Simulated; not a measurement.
Method: DFT PBE, scalar-relativistic, plane waves, PAW. All cells share a 420 eV cutoff and Γ-centred k meshes spaced about 0.3 Å⁻¹ or finer (0.25 for metals, 2π included). No spin polarisation in the final relaxations.

All energies are static (0 K, no zero-point motion). All come from trial cells, and lower structures may exist.

Question: Order these relaxed structures of CaZr₂N₂ by energy, lowest first, with the energy over the lowest of them.
A.

```cif
data_structure
_symmetry_space_group_name_H-M 'P-3m1'
_symmetry_Int_Tables_number 164
_cell_length_a 3.3459
_cell_length_b 3.3459
_cell_length_c 8.2321
_cell_angle_alpha 90.000
_cell_angle_beta 90.000
_cell_angle_gamma 120.000
_cell_volume 79.81
loop_
_atom_site_label
_atom_site_type_symbol
_atom_site_symmetry_multiplicity
_atom_site_Wyckoff_symbol
_atom_site_fract_x
_atom_site_fract_y
_atom_site_fract_z
_atom_site_occupancy
Ca1 Ca 1 a 0.00000 0.00000 0.00000 1
Zr1 Zr 2 d 0.33333 0.66667 0.67403 1
N1 N 2 d 0.66667 0.33333 0.80005 1
```

B.

```cif
data_structure
_symmetry_space_group_name_H-M 'Immm'
_symmetry_Int_Tables_number 71
_cell_length_a 3.4604
_cell_length_b 4.5384
_cell_length_c 10.4843
_cell_angle_alpha 90.000
_cell_angle_beta 90.000
_cell_angle_gamma 90.000
_cell_volume 164.65
loop_
_atom_site_label
_atom_site_type_symbol
_atom_site_symmetry_multiplicity
_atom_site_Wyckoff_symbol
_atom_site_fract_x
_atom_site_fract_y
_atom_site_fract_z
_atom_site_occupancy
Ca1 Ca 2 a 0.00000 0.00000 0.00000 1
Zr1 Zr 4 i 0.00000 0.00000 0.68912 1
N1 N 4 j 0.50000 0.00000 0.81882 1
```

C.

```cif
data_structure
_symmetry_space_group_name_H-M 'P6_3mc'
_symmetry_Int_Tables_number 186
_cell_length_a 3.3019
_cell_length_b 3.3019
_cell_length_c 16.8804
_cell_angle_alpha 90.000
_cell_angle_beta 90.000
_cell_angle_gamma 120.000
_cell_volume 159.39
loop_
_atom_site_label
_atom_site_type_symbol
_atom_site_symmetry_multiplicity
_atom_site_Wyckoff_symbol
_atom_site_fract_x
_atom_site_fract_y
_atom_site_fract_z
_atom_site_occupancy
Ca1 Ca 2 a 0.00000 0.00000 0.49653 1
Zr1 Zr 2 b 0.33333 0.66667 0.18451 1
Zr2 Zr 2 b 0.33333 0.66667 0.83489 1
N1 N 2 b 0.33333 0.66667 0.41034 1
N2 N 2 a 0.00000 0.00000 0.25805 1
```

Answer: C (0 meV/atom), B (42 meV/atom), A (113 meV/atom). Forms: C P6_3mc; B Immm; A P-3m1. Counting N atoms around Ca and Zr (those within 1.25 times the shortest such distance or 1.15 times the sum of covalent radii; a slash parts the counts of unlike sites): C has Ca 3, Zr 3/6; B has Ca 4, Zr 4; A has Ca 6, Zr 3.

A magnetic state wasn't ruled out in cells without spin, among them P-3m1. With atoms moved at random, P6_3mc and Immm came back. Without a clear test, and held by symmetry: P-3m1.

Some candidate types were left out of the draw beforehand, so a known form may be missing.

Timing: 6 of the runs behind this (PBE cell relaxation; inputs of 5 to 10 atoms) took 13 s to 2.6 min of wall time each (median 42 s), on one thread of Intel Xeon 6975P-C (Granite Rapids). Launch command: `dft run input.yaml --threads 1 --pin off --max-ram 2560MiB --backend cpu --events-out ev --progress --plain --runs-dir out`. The hosts were shared, so the times are rough. The program was a development build.
